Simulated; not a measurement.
The calculation used an electronic-structure code, DFT PBE, scalar-relativistic, plane waves, PAW. Settings: cutoff 420 eV, Γ-centred meshes spaced at most about 0.3 Å⁻¹, and about 0.25 Å⁻¹ or finer for metals (2π included), Gaussian smearing. No spin polarisation.

These are static total energies at zero pressure.

Compare these two cells of Ta3TiSi8, each relaxed at this level.

A.

```cif
data_structure
_symmetry_space_group_name_H-M 'C222'
_symmetry_Int_Tables_number 21
_cell_length_a 4.7996
_cell_length_b 8.6819
_cell_length_c 8.3925
_cell_angle_alpha 90.000
_cell_angle_beta 90.000
_cell_angle_gamma 90.000
_cell_volume 349.71
loop_
_atom_site_label
_atom_site_type_symbol
_atom_site_symmetry_multiplicity
_atom_site_Wyckoff_symbol
_atom_site_fract_x
_atom_site_fract_y
_atom_site_fract_z
_atom_site_occupancy
Ti1 Ti 2 b 0.50000 0.00000 0.00000 1
Ta1 Ta 4 k 0.75000 0.25000 0.75085 1
Ta2 Ta 2 d 0.00000 0.00000 0.50000 1
Si1 Si 4 k 0.75000 0.25000 0.09052 1
Si2 Si 4 k 0.25000 0.25000 0.59844 1
Si3 Si 4 i 0.00000 0.00000 0.15052 1
Si4 Si 4 j 0.50000 0.00000 0.65437 1
```

B.

```cif
data_structure
_symmetry_space_group_name_H-M 'C222'
_symmetry_Int_Tables_number 21
_cell_length_a 4.8021
_cell_length_b 8.3910
_cell_length_c 8.6773
_cell_angle_alpha 90.000
_cell_angle_beta 90.000
_cell_angle_gamma 90.000
_cell_volume 349.65
loop_
_atom_site_label
_atom_site_type_symbol
_atom_site_symmetry_multiplicity
_atom_site_Wyckoff_symbol
_atom_site_fract_x
_atom_site_fract_y
_atom_site_fract_z
_atom_site_occupancy
Ti1 Ti 2 d 0.00000 0.00000 0.50000 1
Ta1 Ta 2 b 0.50000 0.00000 0.00000 1
Ta2 Ta 4 k 0.25000 0.25000 0.24947 1
Si1 Si 4 g 0.50000 0.34669 0.00000 1
Si2 Si 4 h 0.00000 0.34855 0.50000 1
Si3 Si 8 l 0.74646 0.40583 0.25236 1
```

**Question.** Which placement of the atoms is lower in energy, and by how much?

**Answer.** They are level within the accuracy (under 1 meV/atom apart). The two share one framework of sites and differ in which element sits where. A has space group C222 (No. 21), 14.6 Å³/atom and no gap on its mesh; B has space group C222 (No. 21), 14.6 Å³/atom and no gap. Counting Si atoms around Ta and Ti (those within 1.25 times the shortest such distance or 1.15 times the sum of covalent radii, 1.27 where that leaves under three), A and B both have Ta 10, Ti 10. A and B both hold Si–Si bonds in all directions. In A, Ti has 8 Si at 2.59–2.71 Å, 2 Si at 2.90 Å and 4 Ta at 3.24 Å; Ta on a site of symmetry 2 is surrounded by 10 Si at 2.61–2.93 Å, 2 Ti at 3.24 Å and 2 Ta at 3.25 Å; Si on its first site is surrounded by 3 Si at 2.53–2.61 Å, 2 Ti at 2.59 Å, 3 Ta at 2.74–2.85 Å, 2 Si at 2.84 Å and 4 Si at 3.20–3.28 Å; 4 more sites not described. In B, around Ti lie 8 Si at 2.58–2.72 Å, 2 Si at 2.92 Å and 4 Ta at 3.25 Å; Ta on a site of symmetry 222 has 8 Si at 2.63–2.72 Å, 2 Si at 2.91 Å and 4 Ta at 3.24 Å; around Si on a site of symmetry 2 lie 3 Si at 2.54–2.57 Å, 4 Ta at 2.60–2.72 Å, 2 Si at 2.90 Å, 1 Ta at 2.91 Å and 4 Si at 3.24–3.28 Å; 3 more sites not described. Both come from invented guesses. Shaken at random and relaxed again, B came back.

For metals, differences of a few meV/atom aren't resolved. These runs have no spin–orbit coupling, which can matter for Ta. Cells without such a test can be saddle points.
